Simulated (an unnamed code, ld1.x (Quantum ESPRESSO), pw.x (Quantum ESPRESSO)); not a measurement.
## From atom to crystal: TM potential for Hf (Z = 72)

ld1.x (Quantum ESPRESSO) 7.5 input, shortened:

```
&input
   title='Hf', zed=72., rel=1, dft='PBESOL', iswitch=3,
   config='[Xe] 4f14 5d2 6s2 6p0'
 /
 &inputp
   pseudotype=2, tm=.true., lloc=0,
   nlcc=.false.
 /
3
6P  2  1   0.00   0.00  3.05  3.05  0.0
5D  3  2   2.00   0.00  2.75  2.75  0.0
6S  1  0   2.00   0.00  2.90  2.90  0.0
 &test
   configts(1)='5d2 6s2 6p0'
 /
```

Atomic tests: cutoffs needed: 18 Ry and 25 Ry (the cutoffs (Ry, on a coarse ladder) from which the occupation-weighted sum of valence levels, in a spherical-Bessel basis at the reference potential, stays within 10 and 1 mRy of its value at 400 Ry); ghost test: no extra level below or beside the all-electron valence levels (p, d, s, f tested) (spherical-Bessel basis up to 400 Ry, 20 bohr box); largest excitation error: +91 meV (all-electron minus pseudo) for 5d1 6s0 6p0, out of 7 test configurations.

Crystal test: sc Hf in pw.x 7.5, no spin, 11³ k-points, Fermi–Dirac smearing 0.01 Ry, cutoffs 35/140 Ry. The reference is all-electron LAPW (unnamed code) with the same functional, mesh and smearing; V0 and B0 come from Birch–Murnaghan fits to the pressures at five volumes. Errors are pseudo minus all-electron; Δ is the rms difference of the E(V) curves that follow from these fits, minima aligned, over ±6 % about the mean V0. Mesh and smearing are coarse, so the numbers serve the comparison and aren't converged zero-temperature values; the lattice is a test structure that the element need not adopt.

```csv
V (Å³/atom),P all-electron (GPa),P pseudo (GPa)
22.574,3.72,5.74
23.168,1.48,3.53
23.762,-0.53,1.52
24.356,-2.33,-0.30
24.950,-3.95,-1.95
```

All-electron: a0 = 2.868 Å (V0 = 23.60 Å³/atom), B0 = 77.8 GPa.

Pseudopotential: mean pressure error (GPa): +2.03; a0 (Å): 2.895; a0 error (%): +0.92; B0 error (%): -7.5; Δ (meV/atom): 10.6. The largest radius (3.05 bohr) exceeds half the bond length (2.72 bohr), so the spheres overlap, which is one possible source of error among others. This is a poor potential for the solid.

Question: At the middle volume, how do free energy and pressure move when the wave cutoff is lowered (ecutrho kept at four times it)?

Answer:

```csv
cutoff (Ry),shift of F (meV/atom),shift of P (GPa)
16,+496.3,-12.89
21,+51.1,-2.46
28,+1.1,+0.01
```

The run at the middle volume (56 k-points, 6 iterations) took about 2.8 s on one core of a shared host (Intel(R) Xeon(R) Platinum 8488C, 192 threads, 744 GiB, load 70).
